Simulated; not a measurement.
All numbers below come from DFT PBE, scalar-relativistic, plane waves, PAW. All cells share a 420 eV cutoff and Γ-centred k meshes spaced about 0.3 Å⁻¹ or finer (0.25 for metals, 2π included). Collinear spin where magnetic atoms keep a moment.

All energies are static (0 K, no zero-point motion).

Two relaxed structures of MnBr₄:

A. (ferromagnetic moments up to 2.7 μB)

```xyz
10
Lattice="0.0000 6.0122 6.0122 6.0122 0.0000 6.0122 6.0122 6.0122 0.0000" Properties=species:S:1:pos:R:3 pbc="T T T"
Mn    9.0183    9.0183    9.0183
Mn    6.0122    6.0122    6.0122
Br    4.7008    4.7008    4.7008
Br    7.3235    7.3235    4.7008
Br    7.3235    4.7008    7.3235
Br    4.7008    7.3235    7.3235
Br    7.7069    7.7069   10.3296
Br   10.3296   10.3296   10.3296
Br    7.7069   10.3296    7.7069
Br   10.3296    7.7069    7.7069
```

B. (ferromagnetic moments up to 2.7 μB)

```xyz
5
Lattice="5.9761 0.0000 0.0000 0.0000 5.9761 0.0000 0.0000 0.0000 5.9761" Properties=species:S:1:pos:R:3 pbc="T T T"
Mn    0.0000    0.0000    0.0000
Br    1.3117    1.3117    1.3117
Br    4.6644    4.6644    1.3117
Br    4.6644    1.3117    4.6644
Br    1.3117    4.6644    4.6644
```

**Question.** Which is lower in energy, and by how much?

**Answer.** They are level within the accuracy (2 meV/atom apart, with B the lower in these runs). A has space group Fd-3m (No. 227), 43.5 Å³/atom and no gap on its mesh; B has space group P-43m (No. 215), 42.7 Å³/atom and no gap. In A, Mn has 4 Br at 2.27 Å; Br is surrounded by 1 Mn at 2.27 Å. In B, Mn has 4 Br at 2.27 Å; Br is surrounded by 1 Mn at 2.27 Å. Both come from trial cells of a structure search, whose lowest cell (Cmmm, 32.8 Å³/atom) lies 33 meV/atom below the lower of the two.

For metals, differences of a few meV/atom aren't resolved. No dispersion correction is applied, so the spacing and binding between layers, chains or molecules are poorly described (Fd-3m, P-43m), and this can change margins and order among such cells. No Hubbard U is applied to the open shell of Mn. Another magnetic order may lie lower. In such compounds a missing gap is often an artefact of a semilocal functional without U, since the open shell pins the Fermi level. Cells relaxed within their symmetry can be saddle points. Some types were kept out of the candidates beforehand, so the set may lack a known form.

Run times: 3 of the runs behind this (PBE cell relaxation; inputs of 5 to 10 atoms) took 30 s to 2.5 min of wall time each, on 1 to 4 threads of Arm Neoverse V2. Launch command of the longest: `dft run input.yaml --threads 1 --pin off --max-ram 2560MiB --backend cpu --events-out ev --progress --plain --runs-dir out`. The hosts were shared with other jobs. The program was a development build.
